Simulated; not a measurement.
input.yaml

```yaml
crystal:
  lattice:
    - [0.0, 5.1453101126, 5.1453101126]
    - [5.1453101126, 0.0, 5.1453101126]
    - [5.1453101126, 5.1453101126, 0.0]
  atoms:
    - { symbol: K, position: [0.125, 0.125, 0.125] }
    - { symbol: K, position: [0.875, 0.875, 0.875] }
hamiltonian:
  xc: blyp
  pseudopotentials:
    kind: paw
    paw:
      K: "pseudopotentials/K.paw"
basis:
  ecutwfc: 420
  fft_grid_basis: typed
kpoints:
  mp_grid: { grid: [6, 6, 6], shift: [0, 0, 0] }
magnetization:
  spin_polarized: false
scf:
  occupations: { method: fermi_dirac, width: 0.1 }
  lower_state_search: "off"
output:
  stress: true
  write_density: true
  write_potential: true
  elf: true
  volumetric_format: npy
```

Output

```
Engine: dft, aarch64-unknown-linux-gnu
Pseudopotentials: kind: paw
Pseudopotential: K, paw, valence charge 9, recommended cutoff 420 eV (normal) 
Functional definition: BLYP
  parameter beta = 0.0042
  parameter a = 0.04918
  parameter b = 0.132
  parameter c = 0.2533
  parameter d = 0.349
  exchange = b88_x(beta = beta)
  correlation = lyp_c(a = a, b = b, c = c, d = d)
Crystal: 2 atoms, lattice volume = 272.436 Å³
Basis set: ecut = 420 eV, 5209 PW (Γ), exchange–correlation on 100×100×100 points (8 copies of the dense FFT grid, shifted against one another)
Bands: 13, of which v1, the nominal top of the filled ones, is band 9 counted from 1 (8 counted from 0)
Symmetry: 48 space group operations
Space group: Fd-3m (ITA 227), of the structure as read, at distance tolerance 6.5e-5 Å
k-points: 16 of 216
Non-local potential: K, projectors of the file, l = 0: 3, l = 1: 2, l = 2: 2
PAW form: soft (Blöchl's): semilocal exchange-correlation on the pseudo side does not see the compensation charge
PAW frozen core: K, regenerated for the run's functional, and the local potential with it (the file was generated under x = pbe(κ = 0.804, μ = 0.2195149727645171), c = pbe(β = 0.06672455060314922))
PAW one-centre angular grid: K, 110 points (default); XC on 64 Gauss nodes
Initial density: superposition of atomic densities (neutral atoms: chi_scale 0, normalization atom), corrected by the library's trained network
Initial wavefunctions: pseudopotential atomic-orbital guess
Functional: x = b88, c = lyp
SCF iter   1: F=—  HF=-3086.648555 eV  |F-HF|=—  |Δ(HF+E_count)|=         —  Δρ=1.84e-3  dr2=5.38e-3  ethr=1.77e-3  ⟨swp⟩=5.9  Hψ=1330  notcnv=0
SCF iter   2: F=—  HF=-3086.650684 eV  |F-HF|=—  |Δ(HF+E_count)|=   2.13e-3  Δρ=1.05e-3  dr2=2.72e-3  ethr=2.99e-5  ⟨swp⟩=2.0  Hψ=361  notcnv=0
SCF iter   3: F=—  HF=-3086.652683 eV  |F-HF|=—  |Δ(HF+E_count)|=   2.00e-3  Δρ=1.30e-4  dr2=4.53e-5  ethr=1.51e-5  ⟨swp⟩=2.0  Hψ=249  notcnv=0
SCF iter   4: F=—  HF=-3086.652708 eV  |F-HF|=—  |Δ(HF+E_count)|=   2.46e-5  Δρ=3.43e-5  dr2=3.48e-6  ethr=2.52e-7  ⟨swp⟩=3.0  Hψ=380  notcnv=0
SCF iter   5: F=—  HF=-3086.652711 eV  |F-HF|=—  |Δ(HF+E_count)|=   3.51e-6  Δρ=5.70e-6  dr2=1.65e-7  ethr=1.93e-8  ⟨swp⟩=2.0  Hψ=360  notcnv=0
SCF iter   6: F=-3086.652713 eV  HF=-3086.652713 eV  |F-HF|=2.28e-8  |Δ(HF+E_count)|=   1.60e-6  Δρ=1.05e-6  dr2=7.23e-9  ethr=5.56e-10  ⟨swp⟩=12.8  Hψ=1637  notcnv=0
SCF 1 converged in 6 iterations: F = -3086.652713 eV  dr2 = 7.23e-9
SCF converged after 6 iterations
Free energy (F): -3086.652713 eV
Harris-Foulkes:  -3086.652713 eV  (|F-HF|=2.28e-8)
Internal energy: -3086.607145 eV  (E = F + TS)
E sigma→0 (E₀):  -3086.629929 eV
Entropy (-TS):   -0.045568 eV (-22.784 meV/atom)
Fermi energy:    0.285794 eV
--- Per-component energies (eV) ---
  E_band       = -319.390980
  E_kinetic    = 502.905320
  E_local      = -1858.259226  (includes V_loc(G=0)·N_el)
  E_nonlocal   = 27.722867
  E_hartree    = 693.693112
  E_xc         = -263.720452
  E_vxc        = -320.370777  (∫ρ·V_xc dr)
  E_paw        = -1578.428697  (= ΣΔE_a)
  E_vpaw       = -58.775910  (= ΣTr[D̂ρ^β])
  E_aug_tail   = -0.000006  (compensation charges beyond the density's cutoff)
  E_ewald      = -610.556644
  E_core_change = 0.036582  (= ΣΔE_core)
  E_smearing   = -0.045568  (= −TS)
  E_closure    = -0.000000  (closes the sum)
  Σ components = -3086.652713   (vs F -3086.652713, Δ=0.00e0)
--- Stress (GPa, compression-positive) ---
       -0.010862       0.000000       0.000000
       -0.000000      -0.010862       0.000000
        0.000000      -0.000000      -0.010862
  P = ⅓ Tr σ = -0.0109 GPa (-0.109 kbar)
--- Band table (eV; the first three rows and the last of 16) ---
  k-point 0: bands = ["-32.2789", "-32.2735", "-15.8193", "-15.8193", "-15.8193", "-15.7873", "-15.7873", "-15.7873", "-1.1047", "2.4493", "2.4493", "2.4493", "2.7839"]
  k-point 1: bands = ["-32.2786", "-32.2738", "-15.8201", "-15.8201", "-15.8189", "-15.7879", "-15.7865", "-15.7865", "-0.9851", "1.8307", "2.3834", "2.3834", "2.7239"]
  k-point 2: bands = ["-32.2780", "-32.2744", "-15.8216", "-15.8216", "-15.8180", "-15.7890", "-15.7851", "-15.7851", "-0.6486", "0.9631", "2.3475", "2.3475", "2.5342"]
  k-point 15: bands = ["-32.2762", "-32.2762", "-15.8253", "-15.8253", "-15.8035", "-15.8035", "-15.7815", "-15.7815", "0.3213", "0.3213", "1.3364", "1.3364", "2.5989"]
```

The BLYP equation of state behind this (2 atoms in its input) needed 2.3 s of wall time on 2 threads (processor not recorded). The program was a development build.
